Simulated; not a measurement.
Kick test of a cell of LaY₃O₆

The cell was found from a structure generator's guess, not taken from experiment.

Method: DFT PBE, scalar-relativistic, plane waves, PAW. Settings: cutoff 420 eV, Γ-centred mesh 6×6×2 on the computed 10-atom cell, Gaussian smearing of 0.02 eV; no spin polarisation.

The cell below (10 atoms, space group P3m1 (No. 156)) is relaxed within its symmetry.

```
La Y O
1.0
     3.74350    0.00000    0.00000
    -1.87175    3.24197    0.00000
     0.00000    0.00000   11.93893
La Y O
1 3 6
Direct
  0.33333 0.66667 0.11966
  0.66667 0.33333 0.37982
  0.66667 0.33333 0.86352
  0.33333 0.66667 0.62192
  0.66667 0.33333 0.18712
  0.66667 0.33333 0.67440
  0.33333 0.66667 0.33587
  0.33333 0.66667 0.81890
  0.00000 0.00000 0.99216
  0.00000 0.00000 0.50664
```

For the test it was strained at random (σ = 1.5 % a component), the atoms were moved at random (σ = 0.15 Å), and all was relaxed again on a coarse 6×6×1 mesh (in the run’s order of axes) with 0.10 eV smearing, with no symmetry imposed.

**Question.** Is the structure stable against such a distortion?

**Answer.** It returns, within 1 meV/atom of the unmoved cell on that mesh and with the same symmetry when read at 0.1 Å (Cm at 0.01 Å, so small strains and shifts remain). So it is stable against the distortions that fit this cell and that this random move excites. Modes that don't fit the cell aren't tested.

Wall-clock times with 10 atoms in the input, where recorded: PBE single point, 11 s; PBE cell relaxation (2 runs), 1.8 to 4.7 min each. They ran on one thread of Intel Xeon at 2.5 GHz (Skylake/Cascade Lake). The times give a sense of scale, and aren't a controlled comparison. The hosts were shared with other jobs. The program was a development build.
